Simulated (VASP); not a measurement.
Crystal: CeO.

```
CELL_PARAMETERS angstrom
2.88810 0.00000 0.00000
0.00000 2.88810 0.00000
0.00000 0.00000 2.88810
ATOMIC_POSITIONS crystal
Ce 0.00000 0.00000 0.00000
O 0.50000 0.50000 0.50000
```

The cell comes from a database or a generator and needn't be the stable form of this composition.

Base run:

```yaml
Program: VASP 6.6.1
Functional: LDA
Potentials_or_basis: VASP PAW LDA potentials, release 64 (Ce, O)
Cutoff: 520 eV
k_mesh: 7 × 7 × 7
Occupations: gaussian, width 0.05 eV
Spin: collinear spin, zero start
Starting_moments: "[0.0, 0.0] μB"
Hubbard_terms: Ce f U = 2 eV
```

Its results: band gap on the k mesh none (metal or under the smearing width); pressure 30.4 GPa; net moment 0.00 μB per cell.

The run is repeated on the same cell with these changes: hubbard terms from Ce f U = 2 eV to Ce f U = 3 eV; further incar settings from ALGO = Normal; EDIFF = 1e-07 to ALGO = Fast; EDIFF = 1e-06. What comes out?

Band gap on the k mesh none (metal or under the smearing width); pressure 32.9 GPa; net moment 0.00 μB per cell.

Caveats: the magnetic or orbital state may not be the lowest; the pressure on the cell as given is tens of GPa; spin-orbit coupling is left out, which moves the levels of the heavy elements.

Not every run made on this cell is shown here.

Of two timed runs behind this (LDA+U single point; inputs of 2 atoms), the shorter needed 14 s of wall time and the longer 30 s, on one MPI rank of AMD EPYC 9R45 (Zen 5). Launch command: `mpirun -np 1 vasp_std > vasp.out`. The hosts were shared with other jobs.
